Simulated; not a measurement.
Level of theory: DFT PBE, scalar-relativistic, plane waves, PAW. All cells share a 420 eV cutoff and Γ-centred k meshes spaced at most about 0.3 Å⁻¹ (about 0.25 or finer for metals, 2π included). No spin polarisation in the final relaxations.

All energies are static (0 K, no zero-point motion).

Two relaxed structures of InGa₂N:

A.

```
In Ga N
1.0
     5.16792    0.00000    0.00000
    -2.58396    4.47555    0.00000
     0.00000    0.00000    4.07347
In Ga N
1 2 1
Direct
  0.00000 0.00000 0.50000
  0.33333 0.66667 0.50000
  0.66667 0.33333 0.50000
  0.00000 0.00000 0.00000
```

B.

```
In Ga N
1.0
     2.96892    0.00000    0.00000
     0.00000    2.96892    0.00000
     0.00000    0.00000    7.69369
In Ga N
1 2 1
Direct
  0.50000 0.50000 0.00000
  0.00000 0.00000 0.66364
  0.00000 0.00000 0.33636
  0.50000 0.50000 0.50000
```

Task: Which is lower in energy, and by how much?

Result: B is lower, by 0.36 eV/atom. A has space group P6/mmm (No. 191), 23.6 Å³/atom and no gap on its mesh; B has space group P4/mmm (No. 123), 17.0 Å³/atom and no gap. Counting Ga or In atoms around N (for each partner element, those within 1.25 times its shortest distance or 1.15 times the sum of covalent radii, where it is the nearest in units of that sum or under 1.3; the shortest distance is added where it is long for a bond), A has N 2 and B has N 8 from 2.4 Å. The denser one is the lower, and pressure would at first widen the difference. Even the lower one lies +0.57 eV/atom against the reference forms of the elements (uncorrected), so neither is stable at this level. Both come from invented guesses. A third cell relaxed alike, in P6_3/mmc, lies 0.30 eV/atom below the lower of the two.

A magnetic state wasn't ruled out in cells without spin, among them P6/mmm, P4/mmm. Cells relaxed within their symmetry can be saddle points.

Time and hardware: 3 of the runs behind this (PBE cell relaxation; inputs of 4 to 8 atoms) needed 51 s to 3.1 min of wall time each, on one thread of Intel Xeon 6975P-C (Granite Rapids). Launch command: `dft run input.yaml --threads 1 --pin off --max-ram 2560MiB --backend cpu --events-out ev --progress --plain --runs-dir out`. The hosts were shared with other jobs. The program was a development build.
